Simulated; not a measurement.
# ThAu2Si2 (ThCr2Si2 type): zero-pressure volume and bulk modulus with PBEsol

An exercise on one series of results from a longer session: the logs are not shown, and one member is left open.

Method: DFT PBEsol, scalar-relativistic, plane waves, PAW.

7 further runs of the same task are left out: 7 set aside as unsound or not needed.

### The system as given

The structure is tetragonal, space group I4/mmm (No. 139). The conventional cell has a = 4.338 Å, b = 4.338 Å, c = 10.145 Å, α = 90.00°, β = 90.00°, γ = 90.00°. Th (site symmetry 4/mmm) is surrounded by 8 Si at 3.28 Å and 8 Au at 3.34 Å. Au (site symmetry -4m2) has 4 Si at 2.57 Å as nearest neighbours. Around Si (site symmetry 4mm) lie 1 Si at 2.31 Å and 4 Au at 2.57 Å and 4 Th at 3.28 Å.

As a file:

```cif
data_structure
_symmetry_space_group_name_H-M 'I4/mmm'
_symmetry_Int_Tables_number 139
_cell_length_a 4.3376
_cell_length_b 4.3376
_cell_length_c 10.1449
_cell_angle_alpha 90.000
_cell_angle_beta 90.000
_cell_angle_gamma 90.000
_cell_volume 190.87
loop_
_atom_site_label
_atom_site_type_symbol
_atom_site_symmetry_multiplicity
_atom_site_Wyckoff_symbol
_atom_site_fract_x
_atom_site_fract_y
_atom_site_fract_z
_atom_site_occupancy
Th1 Th 2 a 0.00000 0.00000 0.00000 1
Au1 Au 4 d 0.00000 0.50000 0.25000 1
Si1 Si 4 e 0.00000 0.00000 0.38615 1
```

An earlier run on this cell at PBE gave 2.00 GPa at 19.087 Å³/atom (8×8×8 mesh), a metal on this mesh.

Set-up of the first run:

File input.yaml:

```yaml
crystal:
  lattice:
    - [-2.1687822973, 2.1687822973, 5.0724531272]
    - [2.1687822973, -2.1687822973, 5.0724531272]
    - [2.1687822973, 2.1687822973, -5.0724531272]
  atoms:
    - { symbol: Th, position: [0.0, 0.0, 0.0] }
    - { symbol: Au, position: [0.75, 0.25, 0.5] }
    - { symbol: Au, position: [0.25, 0.75, 0.5] }
    - { symbol: Si, position: [0.3861536168, 0.3861536168, 0.0] }
    - { symbol: Si, position: [0.6138463832, 0.6138463832, 0.0] }
basis:
  ecutwfc: 420
  ecutrho_ratio: 4
kpoints:
  mp_grid: { grid: [8, 8, 8] }
hamiltonian:
  xc: pbesol
scf:
  occupations: { method: gaussian, width: 0.05 }
output:
  forces: true
  stress: true
  eigenvalues: true
relax:
  f_tol: 0.02
  max_steps: 40
  cell: { stress_tol: 0.2, fix: [volume] }
```

The run is started by

```sh
dft run input.yaml --threads 8 --pin off --max-ram 12288MiB --backend cpu --events-out ev --progress --plain --runs-dir out
```

Steps of the session up to this table: At the given cell; Stepping to 18.729 Å³/atom; Stepping to 18.700 Å³/atom; Volume × 0.98 of the new zero; Volume × 1.02 of the new zero; Volume × 1.04 of the new zero; Volume × 1.06 of the new zero.

One of the session's tables, all rows but one given; the rest of the session is left out.

It belongs to the step «Energy and pressure against volume». 

| volume (Å³/atom) | energy (meV/atom) | pressure (GPa) |
| --- | --- | --- |
| 18.326 | 3.50 | 3.05 |
| 18.700 | 0.00 | 0.01 |
| 19.074 | ? | ? |
| 19.448 | 12.49 | -5.14 |
| 19.822 | 27.07 | -7.29 |

Q: Estimate the row for volume (Å³/atom) = 19.074 from the others.

Worked estimate for «energy (meV/atom)». A straight line through the neighbours (18.700, 0.00) and (19.448, 12.49) gives 0.00 + (12.49 − 0.00) × (19.074 − 18.700) / (19.448 − 18.700) = 6.25; a parabola fitted to 4 rows on both sides gives 3.23.

As computed: energy (meV/atom): 3.25; pressure (GPa): -2.72. In «energy (meV/atom)» the line misses by +3.00 and the parabola by -0.02.

Wall time of the runs with 5 atoms in the input, where recorded: PBEsol fixed-volume relaxation (7 runs), 4.2 to 7.7 s each; PBE fixed-volume relaxation, 10 s. They ran on 8 threads of Arm Neoverse V1. The times give a sense of scale, and aren't a controlled comparison. The hosts were shared with other jobs. The program was a development build.
